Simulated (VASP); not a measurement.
# Settings for BNH₆: constrained molecular dynamics

BNH₆, molecule in box, 8 atoms in the cell. PBE, constrained or biased molecular dynamics; PAW potentials B, N, H (PBE set). VASP 6.6.1.

Wanted: energy drift within 1 meV/atom/ps; energy fluctuation within 1 meV/atom.

Held coordinates: all bonds to hydrogen; Force field (from an earlier run): trained on the fly.

POSCAR:
```
BH6N
   1.00000000000000
     8.5000000000000000    0.0000000000000000    0.0000000000000000
     0.0000000000000000    8.5000000000000000    0.0000000000000000
     0.0000000000000000    0.0000000000000000    9.0000000000000000
  B               N               H
     1     1     6
Direct
     0.4583330477792107    0.5470815877281247    0.4450934540357490
     0.5627651407178951    0.4383337992366375    0.5597949801196306
     0.4932364889590307    0.5021525722356214    0.3208319893307995
     0.3214435648039369    0.5215414511477529    0.4771048713182823
     0.4983776875203969    0.6821753048585284    0.4696508998931600
     0.5413572840308366    0.4681283696369946    0.6684171042345186
     0.6812004137462284    0.4516383771564035    0.5414252705525143
     0.5369569524424591    0.3209956079999413    0.5480592305153448
```

## Time step (fs)

| Time step (fs) | Energy drift (meV/atom/ps) | Energy fluctuation (meV/atom) |
|---|---|---|
| 4 | 0.0 | 1.0 |
| 3 | 0.0 | 0.5 |
| 2 | 0.0 | 0.2 |
| 1.5 | 0.0 | 0.1 |
| 1 | 0.0 | 0.1 |
| 0.5 (reference) | 0.0 | 0.0 |

Chosen: 3, the loosest value from which every tighter one stays within half of the tolerance.

## All choices together

| Input | Energy drift (meV/atom/ps) | Energy fluctuation (meV/atom) | Time (s) |
|---|---|---|---|
| no constraints at a long step (naive) | no result | no result | 0.8 |
| chosen settings | 0.0 | 0.5 | 8.7 |
| reference settings throughout | 0.0 | 0.0 | 15 |

The tolerance is met.

## The input

INCAR:
```
PREC = Normal
ENCUT = 400
ISYM = 0
ISMEAR = 0
SIGMA = 0.05
LWAVE = False
LCHARG = False
ML_LMLFF = True
ML_MODE = run
NWRITE = 0
IBRION = 0
ISIF = 2
TEBEG = 300
POTIM = 3.0
RANDOM_SEED = 928372 0 0
MDALGO = 1
ANDERSEN_PROB = 0.0
SHAKETOL = 1E-6
NSW = 3330
ML_OUTBLOCK = 10
```

KPOINTS:
```
k-points
0
Gamma
  1 1 1
```

ICONST:
```
R 1 4 0
R 1 5 0
R 1 3 0
R 2 8 0
R 2 6 0
R 2 7 0
```

Commands:
```
cat potpaw_PBE.64/B/POTCAR potpaw_PBE.64/N/POTCAR potpaw_PBE.64/H/POTCAR > POTCAR
cp ../ML_FF ML_FF
cp ../POSCAR.min POSCAR
mpirun -np 4 vasp_gam > vasp.out
```

Limits: ML_FF is the force field of an earlier training run on this subject; POSCAR.min is its relaxed minimum; no thermostat acts, so the chosen run averages 155 K and not 300 K; forces come from a force field fitted to DFT on this subject alone.

The chosen input took VASP 6.6.1 8.7 s on 4 cores (Intel Xeon Platinum 8488C (Sapphire Rapids)), a shared host.
